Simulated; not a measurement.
# Ga$_{4}$H$_{4}$Cl$_{7}$: input and output

input.yaml

```yaml
crystal:
  lattice:
    - [6.252155, -0.023683, 0.015353]
    - [3.148858, -5.988398, -0.028813]
    - [0.587787, -0.062745, -9.84278]
  atoms:
    - { symbol: Ga, position: [0.280097, 0.799604, 0.431242] }
    - { symbol: Ga, position: [0.961501, 0.736641, 0.079166] }
    - { symbol: Ga, position: [0.656237, 0.268782, 0.572413] }
    - { symbol: Ga, position: [0.056922, 0.323099, 0.914679] }
    - { symbol: Cl, position: [0.93079, 0.784683, 0.417925] }
    - { symbol: Cl, position: [0.241837, 0.780451, 0.080416] }
    - { symbol: Cl, position: [0.760969, 0.219292, 0.925934] }
    - { symbol: Cl, position: [0.458235, 0.63933, 0.639224] }
    - { symbol: Cl, position: [0.933877, 0.625506, 0.858586] }
    - { symbol: Cl, position: [0.554259, 0.369978, 0.348377] }
    - { symbol: Cl, position: [0.071786, 0.37729, 0.154312] }
    - { symbol: H, position: [0.408236, 0.874475, 0.367851] }
    - { symbol: H, position: [0.722018, 0.855993, 0.136038] }
    - { symbol: H, position: [0.615423, 0.083173, 0.622093] }
    - { symbol: H, position: [0.278089, 0.106129, 0.861079] }
kpoints:
  mp_grid: { grid: [3, 3, 2], shift: [0.0, 0.5, 0.5] }
magnetization:
  spin_polarized: false
scf:
  occupations: { method: fermi_dirac }
  lower_state_search: "off"
  max_iter: 200
hamiltonian:
  pseudopotentials: { kind: paw }
  xc: pbe
total_charge: -1
basis:
  ecutwfc: 420
  fft_grid_basis: typed
output:
  forces: true
  stress: true
  eigenvalues: true
  bader: true
  populations: true
  elf: true
  write_potential: true
  volumetric_format: npy
  dos:
    e_range: [-12, 8]
    de: 0.05
    projected: { site_lists: { Cl: [Cl], Ga: [Ga], H: [H] } }
    method: { smearing: { sigma: 0.1, scheme: gaussian } }
checkpoint:
  read: saved_state
```

The saved state is an earlier solution for the same cell, perhaps on another mesh. 

Output (shortened):

```
Pseudopotentials: kind: paw
Pseudopotential: Ga, paw, valence charge 13, recommended cutoff 420 eV (normal), Ga.paw
Pseudopotential: Cl, paw, valence charge 7, recommended cutoff 420 eV (normal), Cl.paw
Pseudopotential: H, paw, valence charge 1, recommended cutoff 420 eV (normal), H.paw
Functional definition: PBE
  exchange = pbe_x(kappa = kappa, mu = beta*pi^2/3)
  correlation = pbe_c(beta = beta)
Crystal: 15 atoms, lattice volume = 367.824 Å³
Basis set: ecut = 420 eV, 7205 PW (Γ), exchange–correlation on 90×96×144 points (8 copies of the dense FFT grid, shifted against one another)
Bands: 68, of which v1, the nominal top of the filled ones, is band 53 counted from 1 (52 counted from 0)
Symmetry: 1 space group operations
Space group: P1 (ITA 1), of the structure as read, at distance tolerance 7.2e-5 Å
k-points: 9 of 18 (time reversal used)
Initial density: read from a saved state, or passed on in memory by an earlier SCF of this step, an earlier step, the calling program or the single point that the run made first
Functional: x = pbe(κ = 0.804, μ = 0.2195), c = pbe(β = 0.0667)
Free energy (F): -22753.2210 eV
Harris-Foulkes:  -22753.2210 eV  (|F-HF|=1.24e-8)
Internal energy: -22753.1631 eV  (E = F + TS)
E sigma→0 (E₀):  -22753.1921 eV
Entropy (-TS):   -0.0579 eV (-3.859 meV/atom)
Fermi energy:    4.4088 eV
--- Stress (GPa, compression-positive) ---
        8.7501      -2.6823       2.0185
       -2.6823       9.0000      -2.5472
        2.0185      -2.5472       3.4386
  P = ⅓ Tr σ = 7.0629 GPa (70.629 kbar)
--- Löwdin populations: 15 sites ---
  site symbol       q [e]
     0     Ga     12.5818
     1     Ga     12.4950
     2     Ga     13.0612
     3     Ga     12.5304
     4     Cl      7.2454
     5     Cl      7.1510
     6     Cl      7.3282
     7     Cl      7.1683
     8     Cl      6.9992
     9     Cl      7.2969
    10     Cl      7.1714
    11      H      1.0758
    12      H      1.0807
    13      H      1.1088
    14      H      1.0678
  spilling = 0.0060 (of n_electrons = 106.0000)
```

Origin: a cell with a point defect, so it need not be a known compound. Caveats: the k mesh is coarse if the cell is a metal; atoms or cell far from equilibrium; charged cell with a uniform background.

Cost: the run behind this (15 atoms in its input) took 5.2 min (wall time) on one thread (processor not recorded). The program was a development build.
